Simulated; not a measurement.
**N2 in a box, H2 in a box, H3N in a box and more: relaxing the atoms and single point**

The task, for N2 in a box, H2 in a box, H3N in a box and more: 4 runs in a chain (relaxing the atoms and single point).

Computed with the unnamed code (DFT HSE06, scalar-relativistic, plane waves, PAW, unless a step's input says otherwise).

## 1. The starting structure

The structure is orthorhombic, space group Pmmm (No. 47). The conventional cell has a = 12.000 Å, b = 12.600 Å, c = 13.200 Å, α = 90.00°, β = 90.00°, γ = 90.00°. N (site symmetry mm2) is surrounded by 1 N at 1.10 Å.

Structure file:

```
CELL_PARAMETERS angstrom
12.00000 0.00000 0.00000
0.00000 12.60000 0.00000
0.00000 0.00000 13.20000
ATOMIC_POSITIONS crystal
N 0.50000 0.50000 0.54167
N 0.50000 0.50000 0.45833
```

## 2. Relaxing the atoms: N2 in a box, no spin

Input file input.yaml:

```yaml
crystal:
  lattice:
    - [12.0, 0.0, 0.0]
    - [0.0, 12.6, 0.0]
    - [0.0, 0.0, 13.2]
  atoms:
    - { symbol: "N", position: [0.5, 0.5, 0.54166667] }
    - { symbol: "N", position: [0.5, 0.5, 0.45833333] }
scf:
  occupations: { method: gaussian, width: 0.05 }
output:
  forces: true
  eigenvalues: true
  write_density: true
  write_potential: true
  elf: true
  volumetric_format: npy
hamiltonian:
  xc: hse06
kpoints:
  mp_grid: { grid: [1, 1, 1] }
relax:
  f_tol: 0.005
```

The run is started by

```console
$ dft run input.yaml --threads 4 --pin off --max-ram 10240MiB --backend cpu --events-out ev --progress --plain --runs-dir out
```

Standard output:

```text
Warning: RAYON_NUM_THREADS=4 ignored (pool sized by the plan → 4); use --threads N
Engine: dft, x86_64-unknown-linux-gnu
Pseudopotentials: kind: paw
Pseudopotential: N, paw, valence charge 5, recommended cutoff 420 eV (normal), N.paw
Functional definition: HSE06
  parameter a = 0.25
  parameter omega = 0.11/bohr
  exchange = pbe_x - a*pbe_x_sr(omega) + a*exact_x_sr(omega)
  correlation = pbe_c
Crystal: 2 atoms, lattice volume = 1995.840 Å³
Basis set: ecut = 420 eV, 38975 PW (Γ), exchange–correlation on 162×180×180 points (8 copies of the dense FFT grid, shifted against one another)
Bands: 9, of which v1, the nominal top of the filled ones, is band 5 counted from 1 (4 counted from 0)
Symmetry: 8 space group operations
Space group: Pmmm (ITA 47), of the structure as read, at distance tolerance 1.3e-4 Å
k-points: 1
Non-local potential: N, projectors of the file, l = 0: 2, l = 1: 2, l = 2: 1
PAW form: soft (Blöchl's): semilocal exchange-correlation on the pseudo side does not see the compensation charge
PAW frozen core: N, regenerated for the run's functional, and the local potential with it (the file was generated under x = pbe(κ = 0.804, μ = 0.2195149727645171), c = pbe(β = 0.06672455060314922))
PAW one-centre angular grid: N, 110 points (default); XC on 64 Gauss nodes
Initial density: superposition of atomic densities (neutral atoms: chi_scale 0, normalization atom), corrected by the library's trained network
Initial wavefunctions: pseudopotential atomic-orbital guess
Functional: x = pbe(κ = 0.804, μ = 0.2195149727645171), c = pbe(β = 0.06672455060314922), warm-up for x = pbe(κ = 0.804, μ = 0.2195149727645171) + 0.25 (exact − pbe) at short range (hse, ω = 0.20786987370883472 Å⁻¹), c = pbe(β = 0.06672455060314922); HSE06 as pw.x's `hse` composes it (authors' and Libxc's form: `xc: wpbeh`)
SCF iter   1: F=—  HF=-768.003159 eV  |F-HF|=—  |Δ(HF+E_count)|=         —  Δρ=9.54e-4  dr2=1.34e-2  ethr=1.77e-3  ⟨swp⟩=17.0  Hψ=74  notcnv=0  reapply=1
preconditioner: auto → none  [insulator: Δε(μ)=8.295 eV  Ē_g=10.654 eV  σ=0.050 eV  W_gap=1.00  n_scr=48 (ndim 8)  ℏωp=2.4 eV  f_vac=0.963  D(μ)=0.00/eV (n_scr^D=0)]
SCF iter   2: F=—  HF=-768.018151 eV  |F-HF|=—  |Δ(HF+E_count)|=   1.50e-2  Δρ=3.84e-4  dr2=1.47e-3  ethr=1.34e-4  ⟨swp⟩=4.0  Hψ=28  notcnv=0  defer=2
iter 3 solved again at ethr=1.38e-6 eV; its pass at ethr=1.47e-5 eV (dr2=1.38e-4 eV) is discarded
SCF iter   3: F=—  HF=-768.028008 eV  |F-HF|=—  |Δ(HF+E_count)|=   9.86e-3  Δρ=1.03e-4  dr2=1.39e-4  ethr=1.38e-6  ⟨swp⟩=3.0  Hψ=44  notcnv=0  defer=2
SCF iter   4: F=—  HF=-768.029547 eV  |F-HF|=—  |Δ(HF+E_count)|=   1.54e-3  Δρ=1.01e-5  dr2=8.01e-7  ethr=1.38e-6  ⟨swp⟩=4.0  Hψ=26  notcnv=0  defer=2
SCF iter   5: F=-768.029548 eV  HF=-768.029548 eV  |F-HF|=1.87e-7  |Δ(HF+E_count)|=   8.04e-7  Δρ=2.33e-6  dr2=3.68e-8  ethr=8.01e-9  ⟨swp⟩=4.0  Hψ=23  notcnv=0  defer=2
SCF 1 converged in 5 iterations: F = -768.029548 eV  dr2 = 3.68e-8
Initial density: handed on by an earlier stage of this run
Initial wavefunctions: those handed on with the density
Functional: x = pbe(κ = 0.804, μ = 0.2195149727645171) + 0.25 (exact − pbe) at short range (hse, ω = 0.20786987370883472 Å⁻¹), c = pbe(β = 0.06672455060314922); HSE06 as pw.x's `hse` composes it (authors' and Libxc's form: `xc: wpbeh`)
Exchange kernel: α = 0.2500, screened, ω = 0.2079 Å⁻¹, Wigner–Seitz truncation, v(0) = 992.5545 eV·Å³, q-mesh 1×1×1, nearest image of the exchange supercell L = 12.00 Å, pair-density grid 60×64×64, without the augmentation charges, whose exchange is taken in its separable form (sized by the pseudopotential files, 81×90×90 at the most)
Frozen-core exchange: fock
iter 1 solved again at ethr=4.83e-5 eV; its pass at ethr=1.00e-1 eV (dr2=4.83e-3 eV) is discarded
SCF iter   1: F=—  HF=-767.675501 eV  |F-HF|=—  |Δ(HF+E_count)|=         —  Δρ=9.24e-4  dr2=6.52e-3  ethr=4.83e-5  ⟨swp⟩=7.0  Hψ=61  notcnv=0
preconditioner: auto → none  [insulator: Δε(μ)=10.700 eV  Ē_g=12.702 eV  σ=0.050 eV  W_gap=1.00  n_scr=48 (ndim 8)  ℏωp=2.4 eV  f_vac=0.951  D(μ)=0.00/eV (n_scr^D=0)]
SCF iter   2: F=—  HF=-767.672833 eV  |F-HF|=—  |Δ(HF+E_count)|=   2.67e-3  Δρ=3.52e-4  dr2=8.94e-4  ethr=4.83e-5  ⟨swp⟩=3.0  Hψ=21  notcnv=0
SCF iter   3: F=—  HF=-767.674994 eV  |F-HF|=—  |Δ(HF+E_count)|=   2.16e-3  Δρ=1.37e-4  dr2=1.16e-4  ethr=7.64e-6  ⟨swp⟩=3.0  Hψ=18  notcnv=0
SCF iter   4: F=—  HF=-767.674944 eV  |F-HF|=—  |Δ(HF+E_count)|=   4.91e-5  Δρ=2.33e-5  dr2=4.77e-6  ethr=1.13e-6  ⟨swp⟩=2.0  Hψ=14  notcnv=0
SCF iter   5: F=-767.674963 eV  HF=-767.674963 eV  |F-HF|=8.02e-7  |Δ(HF+E_count)|=   1.90e-5  Δρ=1.03e-5  dr2=8.48e-7  ethr=3.36e-8  ⟨swp⟩=4.0  Hψ=20  notcnv=0
SCF 2 stopped early in 5 iterations: F = -767.674963 eV  dr2 = 8.48e-7
  Residual-converged pass: ⟨swp⟩=4.0  Hψ=21  notcnv=0  max |occ|·‖R‖ = 4.1e-6 eV (tolerance 6.7e-6 eV)  dr2=8.49e-7  dr2_onsite=5.35e-8  max |Δocc| = 0.0e0
hybrid outer 1: dexx = +2.800e-3 eV, tail = 4.17e-6 eV
Exchange kernel: α = 0.2500, screened, ω = 0.2079 Å⁻¹, Wigner–Seitz truncation, v(0) = 992.5545 eV·Å³, q-mesh 1×1×1, nearest image of the exchange supercell L = 12.00 Å, pair-density grid 60×64×64, without the augmentation charges, whose exchange is taken in its separable form (sized by the pseudopotential files, 81×90×90 at the most)
Frozen-core exchange: fock
SCF iter   1: F=—  HF=-767.674964 eV  |F-HF|=—  |Δ(HF+E_count)|=         —  Δρ=3.32e-6  dr2=6.35e-8  ethr=2.08e-7  ⟨swp⟩=20.0  Hψ=48  notcnv=1
preconditioner: auto → none  [insulator: Δε(μ)=10.730 eV  Ē_g=12.725 eV  σ=0.050 eV  W_gap=1.00  n_scr=48 (ndim 8)  ℏωp=2.4 eV  f_vac=0.953  D(μ)=0.00/eV (n_scr^D=0)]
SCF iter   2: F=—  HF=-767.674964 eV  |F-HF|=—  |Δ(HF+E_count)|=   2.42e-8  Δρ=1.67e-6  dr2=1.42e-8  ethr=4.70e-10  ⟨swp⟩=4.0  Hψ=20  notcnv=0
SCF iter   3: F=-767.674964 eV  HF=-767.674964 eV  |F-HF|=1.65e-9  |Δ(HF+E_count)|=   3.00e-8  Δρ=4.22e-7  dr2=2.36e-9  ethr=1.17e-10  ⟨swp⟩=3.0  Hψ=16  notcnv=0
SCF 3 converged in 3 iterations: F = -767.674964 eV  dr2 = 2.36e-9
  Residual-converged pass: ⟨swp⟩=4.0  Hψ=20  notcnv=0  max |occ|·‖R‖ = 3.1e-7 eV (tolerance 4.4e-7 eV)  dr2=2.43e-9  dr2_onsite=1.52e-10  max |Δocc| = 0.0e0
hybrid outer 2: dexx = +3.767e-8 eV, tail = 5.34e-9 eV, Δε = 1.49e-3 eV (about 6.82e-5 eV left of the loop's levels), ΔF = 3.27e-3 eV/Å (tail 6.46e-4)
relax step   1: F+E_penalty+E_count = -767.67496402 eV  Δ(F+E_penalty+E_count) = +0.000e0 eV  max|allowed force component| = 1.690e0 eV/Å  Δτ_max = 0.0000 Å  (13 SCF iters, accepted)
[... 21 lines left out ...]
relax step   2: F+E_penalty+E_count = -767.68434940 eV  Δ(F+E_penalty+E_count) = -9.385e-3 eV  max|allowed force component| = 2.680e-1 eV/Å  Δτ_max = 0.0065 Å  (7 SCF iters, dr2 threshold 1.00e-4 eV, accepted)
[... 20 lines left out ...]
relax step   3: F+E_penalty+E_count = -767.68457357 eV  Δ(F+E_penalty+E_count) = -2.242e-4 eV  max|allowed force component| = 6.380e-3 eV/Å  Δτ_max = 0.0009 Å  (6 SCF iters, dr2 threshold 4.49e-6 eV, accepted)
[... 16 lines left out ...]
relax step   4: F+E_penalty+E_count = -767.68457357 eV  Δ(F+E_penalty+E_count) = -4.040e-9 eV  max|allowed force component| = 8.401e-3 eV/Å  Δτ_max = 0.0000 Å  (4 SCF iters, accepted)
[... 25 lines left out ...]
relax step   5: F+E_penalty+E_count = -767.68457378 eV  Δ(F+E_penalty+E_count) = -2.055e-7 eV  max|allowed force component| = 2.397e-3 eV/Å  Δτ_max = 0.0000 Å  (7 SCF iters, accepted)
WARN: The output density's exchange-correlation potential varies sharply where the density is thin. Do not read a vacuum level from v_tot or v_xc, or from such a field of the output density. On a cell that repeats whose density bears no net charge and no dipole along the vacuum's axis use v_es (v_loc + v_h of the components); under efield.dipole_correction with no amplitude use v_es + v_field, which holds any external_charges[].barrier, or the levels of the report's work_function block, which leave it out; under a non-zero efield.amplitude the vacuum is tilted and has no level; on a cell that repeats and bears such a dipole with no correction it is tilted too, and efield.dipole_correction with no amplitude gives each side of its ramp a level where efield: is served; in a cell that repeats whose density bears a net charge (total_charge, or a fill off its count) it is curved and has none; of a slab under crystal.periodic whose density bears no net charge use v_es, which has a level on each side, short of where the two are joined; of another it falls or rises all the way out and has none; of a slab beside external_charges read slab_vacuum_level instead, which it has where they leave it neutral. The grid or the basis barely resolves most such structure, and the values can differ between equally converged runs; as a rule a tighter scf.convergence.dr2_threshold does not remove it. Where the density itself ripples (under the LDA too) a higher basis.ecutwfc lessens it. The files hold the spikes' plane waves up to the density's cutoff. Files: v_tot_of_output_density and the like, and their columns of v_z.tsv (output.write_potential); v_xc_of_output_density and the like, and their columns of v_comp_z.tsv (output.write_potential_components). Measured: with its Gaussian average of σ = 0.25 Å subtracted twice, the exchange-correlation potential is over 0.1 eV at 16 of the grid points where the equally averaged density (valence and model cores) is under 1e-3 e/Å³, and 0.170 eV at the most among them, at an averaged density of 1.0e-6 e/Å³. The input density's (outcome.potential() and, of a run that writes arrays, v_tot and v_xc) is over 0.1 eV, so measured, at 16 points of its own thin density, 0.170 eV at the most. See output.write_potential in the manual, Limitations
hybrid SCF converged: 3 outer / 7 inner (+0 warm-up), last move |dexx| = 5.36e-12 eV, tail = 7.86e-12 eV
Stability not checked: this state was not tested for a lower state beside it, because the functional holds exact exchange (a hybrid, or Hartree-Fock), whose exchange loop this test does not read (fock_operator; see scf.lower_state_search)
Free energy (F): -767.684574 eV
Frozen-core exchange: fock
Harris-Foulkes:  -767.684574 eV  (|F-HF|=1.35e-11)
Internal energy: -767.684574 eV  (E = F + TS)
E sigma→0 (E₀):  -767.684574 eV
Fermi energy:    -6.259513 eV
--- Per-component energies (eV) ---
  E_band       = -166.689104
  E_kinetic    = 251.503365
  E_local      = -1515.074573  (includes V_loc(G=0)·N_el)
  E_nonlocal   = 95.024937
  E_hartree    = 601.473079
  E_xc         = -92.682226
  E_vxc        = -116.145440  (∫ρ·V_xc dr)
  E_exx        = -26.077689  (= α·E_x^exact, valence–valence)
  E_paw        = -250.931451  (= ΣΔE_a)
  E_vpaw       = -32.788351  (= ΣTr[D̂ρ^β])
  E_aug_tail   = 0.000173  (compensation charges beyond the density's cutoff)
  E_ewald      = 169.124104
  E_core_change = -0.044293  (= ΣΔE_core)
  E_smearing   = -0.000000  (= −TS)
  E_closure    = -0.000000  (closes the sum)
  Σ components = -767.684574   (vs F -767.684574, Δ=-1.14e-13)
--- Forces (eV/Å), atoms counted from 1 ---
  atom   1  N      0.00000000     0.00000000     0.00239740
  atom   2  N     -0.00000000    -0.00000000    -0.00239740
  max |Σ_I F_I| component: 6.56e-28 eV/Å
--- Band table (eV) ---
  k-point 0: bands = ["-31.0735", "-15.0816", "-12.7459", "-12.7459", "-11.6976", "-0.8213", "-0.8212", "-0.0818", "0.7550"]
--- Relaxed structure (5 steps of the walk, 5 accepted, 0 SCFs on fresh bases) ---
  F+E_penalty+E_count = -767.68457378 eV   max|allowed force component| = 2.397e-3 eV/Å
  atoms:
    - { symbol: N, position: [0.5, 0.49999999999999994, 0.5412410619815395] }
    - { symbol: N, position: [0.5, 0.49999999999999994, 0.4587589380184604] }
```

Run time: 18 s. Hardware: 4 threads of Intel Xeon 6975P-C (Granite Rapids), shared host; peak memory 1.3 GiB.

Relaxation path:

```csv
step,energy from step 1 (eV/cell),largest force component (eV/Å)
1,0.0000,1.6905
2,-0.0094,0.2680
3,-0.0096,0.0064
4,-0.0096,0.0084
5,-0.0096,0.0024
```

Step 1 is the start.

Density in a lattice plane of the grid's cell (edges 12.00 and 13.20 Å, at 0.500 of the third edge), which holds N.

Ten even steps from ' ' (0.00 e/Å³) to '@' (4.50 e/Å³):
```
                                            
                                            
                                            
                                            
                                            
                                            
                                            
                      ..                    
                    --%%--                  
                    --@@--                  
                    --%%--                  
                      ..                    
                                            
                                            
                                            
                                            
                                            
                                            
                                            
                                            
```
Columns run along the first of these edges and rows up along the second, over one cell in 22 and 20 even steps from the bottom left corner. Atoms in the plane (fractional): N at (0.50, 0.54), N at (0.50, 0.46).

ELF in the same plane.

Values, 12 rows by 10 columns:
```
0.00 0.00 0.00 0.00 0.00 0.00 0.00 0.00 0.00 0.00
0.00 0.00 0.00 0.00 0.00 0.00 0.00 0.00 0.00 0.00
0.00 0.00 0.00 0.00 0.01 0.02 0.01 0.00 0.00 0.00
0.00 0.00 0.00 0.00 0.24 0.73 0.24 0.00 0.00 0.00
0.00 0.00 0.00 0.01 0.60 0.96 0.60 0.01 0.00 0.00
0.00 0.00 0.00 0.01 0.39 0.86 0.39 0.01 0.00 0.00
0.00 0.00 0.00 0.01 0.60 0.96 0.60 0.01 0.00 0.00
0.00 0.00 0.00 0.00 0.24 0.73 0.24 0.00 0.00 0.00
0.00 0.00 0.00 0.00 0.01 0.02 0.01 0.00 0.00 0.00
0.00 0.00 0.00 0.00 0.00 0.00 0.00 0.00 0.00 0.00
0.00 0.00 0.00 0.00 0.00 0.00 0.00 0.00 0.00 0.00
0.00 0.00 0.00 0.00 0.00 0.00 0.00 0.00 0.00 0.00
```
Columns run along the first of these edges and rows up along the second, over one cell in 10 and 12 even steps from the bottom left corner. Atoms in the plane (fractional): N at (0.50, 0.54), N at (0.50, 0.46).

Both are smooth fields of the valence electrons: close to the nuclei they are not physical.

Maxima of ELF outside the ion cores: 0.97 beside N, off the lines to its neighbours, 0.9 Å from N; 0.86 on the N–N line, 0.6 Å from N.

## 3. Relaxing the atoms: H2 in a box

Input file input.yaml:

```yaml
crystal:
  lattice:
    - [12.0, 0.0, 0.0]
    - [0.0, 12.6, 0.0]
    - [0.0, 0.0, 13.2]
  atoms:
    - { symbol: H, position: [0.5, 0.5, 0.5280303] }
    - { symbol: H, position: [0.5, 0.5, 0.4719697] }
scf:
  occupations: { method: gaussian, width: 0.05 }
output:
  forces: true
  eigenvalues: true
hamiltonian:
  xc: hse06
kpoints:
  mp_grid: { grid: [1, 1, 1] }
relax:
  f_tol: 0.005
```

The run is started by

```console
$ dft run input.yaml --threads 4 --pin off --max-ram 10240MiB --backend cpu --events-out ev --progress --plain --runs-dir out
```

Standard output, shortened:

```text
Warning: RAYON_NUM_THREADS=4 ignored (pool sized by the plan → 4); use --threads N
[...]
[... 1 set-up line as earlier in the session ...]
Pseudopotential: H, paw, valence charge 1, recommended cutoff 420 eV (normal), H.paw
[... 1 set-up line as earlier in the session ...]
[...]
Crystal: 2 atoms, lattice volume = 1995.840 Å³
Basis set: ecut = 420 eV, 38975 PW (Γ), exchange–correlation on 162×180×180 points (8 copies of the dense FFT grid, shifted against one another)
Bands: 5, of which v1, the nominal top of the filled ones, is band 1 counted from 1 (0 counted from 0)
[... 2 set-up lines as earlier in the session ...]
k-points: 1
[...]
SCF iter   1: F=—  HF=-31.742152 eV  |F-HF|=—  |Δ(HF+E_count)|=         —  Δρ=7.76e-5  dr2=9.31e-5  ethr=1.77e-3  ⟨swp⟩=20.0  Hψ=58  notcnv=1
[...]
Frozen-core exchange: fock
[...]
hybrid outer 1: dexx = +2.058e-4 eV, tail = 2.28e-7 eV
[...]
hybrid SCF converged: 2 outer / 4 inner (+0 warm-up), last move |dexx| = 5.53e-10 eV, tail = 8.46e-9 eV
Stability not checked: this state was not tested for a lower state beside it, because the functional holds exact exchange (a hybrid, or Hartree-Fock), whose exchange loop this test does not read (fock_operator; see scf.lower_state_search)
Free energy (F): -31.795386 eV
Frozen-core exchange: fock
[...]
E sigma→0 (E₀):  -31.795386 eV
Fermi energy:    -5.814960 eV
[...]
--- Forces (eV/Å), atoms counted from 1 ---
  atom   1  H     -0.00000000     0.00000000     0.00003518
  atom   2  H      0.00000000    -0.00000000    -0.00003518
[...]
--- Band table (eV) ---
  k-point 0: bands = ["-11.5506", "-0.0793", "0.4244", "0.7219", "0.7920"]
--- Relaxed structure (4 steps of the walk, 4 accepted, 0 SCFs on fresh bases) ---
  F+E_penalty+E_count = -31.79538631 eV   max|allowed force component| = 3.518e-5 eV/Å
  atoms:
    - { symbol: H, position: [0.5, 0.49999999999999994, 0.5282058170851093] }
    - { symbol: H, position: [0.5, 0.49999999999999994, 0.47179418291489067] }
```

Wall time 8.4 s (4 threads of Intel Xeon 6975P-C (Granite Rapids), shared host); peak memory 0.88 GiB.

Relaxation path:

```csv
step,energy from step 1 (eV/cell),largest force component (eV/Å)
1,0.0000,0.1700
2,-0.0004,0.0071
3,-0.0004,0.0072
4,-0.0004,0.0000
```

Step 1 is the start.

## 4. Relaxing the atoms: H3N in a box

input.yaml: that of step 3 with these lines changed.

```diff
@@ -6,4 +6,6 @@
   atoms:
-    - { symbol: H, position: [0.5, 0.5, 0.5280303] }
-    - { symbol: H, position: [0.5, 0.5, 0.4719697] }
+    - { symbol: "N", position: [0.5, 0.5, 0.50530303] }
+    - { symbol: H, position: [0.5, 0.57460317, 0.47727273] }
+    - { symbol: H, position: [0.56783333, 0.46269841, 0.47727273] }
+    - { symbol: H, position: [0.43216667, 0.46269841, 0.47727273] }
 scf:
```

The run is started by

```console
$ dft run input.yaml --threads 4 --pin off --max-ram 10240MiB --backend cpu --events-out ev --progress --plain --runs-dir out
```

Standard output, shortened:

```text
Warning: RAYON_NUM_THREADS=4 ignored (pool sized by the plan → 4); use --threads N
[...]
[... 4 set-up lines as earlier in the session ...]
[...]
Crystal: 4 atoms, lattice volume = 1995.840 Å³
Basis set: ecut = 420 eV, 38975 PW (Γ), exchange–correlation on 162×180×180 points (8 copies of the dense FFT grid, shifted against one another)
Bands: 8, of which v1, the nominal top of the filled ones, is band 4 counted from 1 (3 counted from 0)
Symmetry: 2 space group operations
Space group: Pm (ITA 6), of the structure as read, at distance tolerance 1.3e-4 Å
k-points: 1
[...]
SCF iter   1: F=—  HF=-432.625389 eV  |F-HF|=—  |Δ(HF+E_count)|=         —  Δρ=5.73e-4  dr2=1.06e-2  ethr=1.77e-3  ⟨swp⟩=17.0  Hψ=73  notcnv=0
[...]
Free energy (F): -432.650063 eV
Frozen-core exchange: fock
[...]
E sigma→0 (E₀):  -432.650063 eV
Fermi energy:    -3.883355 eV
[...]
--- Forces (eV/Å), atoms counted from 1 ---
  atom   1  N      0.00000000     0.00005733    -0.00031108
  atom   2  H      0.00000000    -0.00048061     0.00022169
  atom   3  H     -0.00030649     0.00021400     0.00006121
  atom   4  H      0.00030649     0.00021400     0.00006121
[...]
--- Band table (eV) ---
  k-point 0: bands = ["-23.4257", "-12.4865", "-12.4864", "-7.2569", "-0.5098", "0.3953", "0.6728", "0.7181"]
--- Relaxed structure (4 steps of the walk, 4 accepted, 0 SCFs on fresh bases) ---
  F+E_penalty+E_count = -432.65006331 eV   max|allowed force component| = 4.818e-4 eV/Å
  atoms:
    - { symbol: N, position: [0.5, 0.49999959465540195, 0.5058787091577124] }
    - { symbol: H, position: [0.5, 0.5744281395009101, 0.477081257284999] }
    - { symbol: H, position: [0.5676798580202318, 0.4627861279218439, 0.47708062677864416] }
    - { symbol: H, position: [0.4323201419797682, 0.4627861279218439, 0.47708062677864416] }
```

Run time: 16 s. Hardware: 4 threads of Intel Xeon 6975P-C (Granite Rapids), shared host; peak memory 1.4 GiB.

Relaxation path:

```csv
step,energy from step 1 (eV/cell),largest force component (eV/Å)
1,0.0000,0.1329
2,-0.0003,0.0807
3,-0.0006,0.0160
4,-0.0006,0.0005
```

Step 1 is the start.

(Part 1 of 2 ends here.)
